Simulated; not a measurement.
**LuPO₄ — ¹⁷⁵Lu nuclear quadrupole resonance**

Cell: a structure deposited in the COD (listed for 873 K), its atoms then relaxed with PBE in this cell.

Space group I4_1/amd:1 (No. 141); a = 6.8132, c = 5.9814 Å.

| site | Wyckoff | site symmetry | x | y | z |
| --- | --- | --- | --- | --- | --- |
| Lu | 4a | -4m2 | 0.0000 | 0.5000 | 0.2500 |
| P | 4b | -4m2 | 0.0000 | 0.0000 | 0.5000 |
| O | 16h | .m. | 0.0000 | 0.1772 | 0.3372 |

One atom of each set is listed; the run and its k-mesh use a cell of 12 atoms with edges of 5.67, 5.67, 5.67 Å.

Computed with an electronic-structure code: DFT, r2SCAN, plane waves and PAW (field gradients read without the response of the frozen cores, which leaves them typically 4 to 6 % off), scalar-relativistic, 500 eV cutoff, Γ-centred 5×5×5 k-points, Fermi–Dirac smearing 0.02 eV.

¹⁷⁵Lu: I = 7/2, Q = 3490 mb (year-2017 value). Static lattice, zero field.

(1) The simulated lines lie at 17.4, 34.8, 52.2 MHz. What are |C_Q|, η and |V_zz| at Lu?

## Answers

(1) For I = 7/2 and η = 0 the lines are |C_Q|/14 times 1, 2 and 3; η shifts the lowest up most. Here |C_Q| = 243 MHz, η = 0.00 and |V_zz| = 2.88 × 10²¹ V/m². The calculation gives V_zz negative; the lines don't show the sign. The site has 8 O at 2.26–2.35 Å.

An axis of threefold or higher order runs through Lu, so V_zz lies along it and η is zero.

The largest force is 0.5 eV/Å, so the atoms aren't at the calculated equilibrium and relaxing them would move these values. Without spin–orbit coupling the gradients at and beside Lu can be off by some per cent, at some sites by more.

The run behind this (12 atoms in its input) took 27 s (wall time) on one thread of Intel Xeon Platinum 8488C (Sapphire Rapids), with a peak memory of 0.97 GiB. Launch command: `dft run input.yaml --threads 1 --pin off --max-ram 3072MiB --backend cpu --events-out ev --progress --plain --runs-dir out`. The host was shared with other jobs. The program was a development build.
